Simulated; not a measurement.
## A series in volume per atom on YN

All results are calculated. Density functional stress and forces at fixed atoms, pressure and stress positive in compression, spin-unpolarised plane waves.

Cell of the first row (space group P6_3/mmc, No. 194):
```
CELL_PARAMETERS angstrom
3.85810 0.00000 0.00000
-1.92900 3.34120 0.00000
0.00000 0.00000 4.70810
ATOMIC_POSITIONS crystal
Y 0.33333 0.66667 0.93758
Y 0.66667 0.33333 0.43758
N 0.33333 0.66667 0.43742
N 0.66667 0.33333 0.93742
```

Settings of every row: periodic directions 3; functional r2SCAN; spin orbit yes; potentials PAW; wave cutoff 500 eV; k mesh 12x12x6; smearing width 0.02 eV.

Limits: the cell comes from a prototype or a list of computed structures and needn't be the stable phase.

| row | volume per atom (Å³) | pressure (GPa) |
| --- | --- | --- |
| 1 | 15.173 | 21.55 |
| 2 | 15.652 | 15.1 |
| 3 | 16.141 | 9.41 |
| 4 | 16.64 | 4.39 |
| 5 | 17.15 | -0.02 |
| 6 | 17.669 | ? |
| 7 | 18.199 | -7.26 |
| 8 | 18.74 | -10.2 |

Question: what pressure should row 6 give?

Worked fit of pressure. Take u = (V_r/V)^(2/3) − 1 with V_r = 16.64 Å³ an atom, which is twice the finite (Eulerian) strain; such expansions in the strain, on which the Birch-Murnaghan equation of state is built, carry the rest volume and the bulk modulus. The shown rows have u = 0.06346, 0.04165, 0.02051, 0, -0.01992, -0.05796, -0.07618. Least squares give pressure = 4.392 + 232.77 × u + 569.1 × u² + 370 × u³ GPa; a parabola predicts inner rows, each left out in turn, worse (root mean square 0.033 against 0.0025 GPa). All shown rows lie on it to the printed digit. The pressure vanishes at u = -0.0198, or V = 17.15 Å³ an atom, and there the bulk modulus with atoms relaxed is B = −V dP/dV = (2/3)(1 + u) dP/du = 138 GPa. The withheld row has u = -0.03921, so the fit gives 4.392 + 232.77 × (-0.03921) + 569.1 × (-0.03921)² + 370 × (-0.03921)³ = -3.88 GPa.

The calculation gave -3.88 GPa. The fit meets it to the printed digit.

Run times: 8 timed runs behind this (inputs of 4 atoms) took 6 to 29 s of wall time each (median 12 s), on one NVIDIA H100 GPU, with 2 threads of AMD EPYC 7R13 (Zen 3). The hosts were shared, so the times are rough. The program was a development build.
